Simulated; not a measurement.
# From the elastic tensor of GeCl2 to moduli and sound speeds

Level of theory: DFT PBE+D3(BJ), scalar-relativistic, plane waves, PAW. Settings: 420 eV plane-wave cutoff, Γ-centred 4×4×4 mesh, fixed occupations. No spin polarisation.

Space group P-1 (No. 2), triclinic, a = 4.347 Å, b = 6.126 Å, c = 6.637 Å, α = 78.7°, β = 78.0°, γ = 69.7°. Ge is surrounded by 3 Cl at 2.34–2.55 Å; around Cl on its first site lies 1 Ge at 2.34 Å; around Cl on its second site lie 2 Ge at 2.44–2.55 Å.

The cell was found from a structure generator's guess, not taken from experiment.

Relaxed-ion constants (GPa, on the Cartesian axes of the calculation):
```
14.8  3.6  6.0  1.6  0.8  0.9
 3.6 28.6  6.8  4.0  1.4  5.2
 6.0  6.8 10.7  2.3 -1.8  0.1
 1.6  4.0  2.3  5.3  0.8  1.2
 0.8  1.4 -1.8  0.8  5.8  0.3
 0.9  5.2  0.1  1.2  0.3  5.9
```

Density 2.967 g/cm³; 12 atoms in 321.34 Å³.

With S = C⁻¹: B_V = (C11+C22+C33+2(C12+C13+C23))/9, G_V = (C11+C22+C33−C12−C13−C23+3(C44+C55+C66))/15, 1/B_R = S11+S22+S33+2(S12+S13+S23), 15/G_R = 4(S11+S22+S33−S12−S13−S23)+3(S44+S55+S66); Hill is their mean. Then v_l = √((B+4G/3)/ρ), v_t = √(G/ρ), v_m = [(2/v_t³+1/v_l³)/3]^(−1/3) and Θ = (ħ/k_B)·v_m·(6π²n/V)^(1/3) for n atoms in the volume V; E = 9BG/(3B+G), ν = (3B−2G)/(2(3B+G)) and A^U = 5G_V/G_R + B_V/B_R − 6.

```json
{"Bulk modulus, Voigt / Reuss / Hill": "9.7 / 7.4 / 8.5 GPa", "Shear modulus, Voigt / Reuss / Hill": "5.9 / 4.1 / 5.0 GPa", "Young's modulus": "13 GPa", "Poisson ratio": "0.255", "Pugh ratio B/G": "1.70 (under 1.75, the rule of thumb for brittle)", "Universal anisotropy index": "2.52", "Longitudinal and transverse sound speeds": "2265 and 1299 m/s", "Debye temperature from the mean sound speed": "144 K"}
```

Run time: the PBE+D3(BJ) elastic-constant run behind this (12 atoms in its input) needed 29 min of wall time on 4 threads of Arm Neoverse V1, with a peak memory of 1.4 GiB. The command was `dft run input.yaml --threads 4 --pin off --max-ram 8192MiB --backend cpu --events-out ev --progress --plain --runs-dir out`. The host was shared with other jobs. The program was a development build.
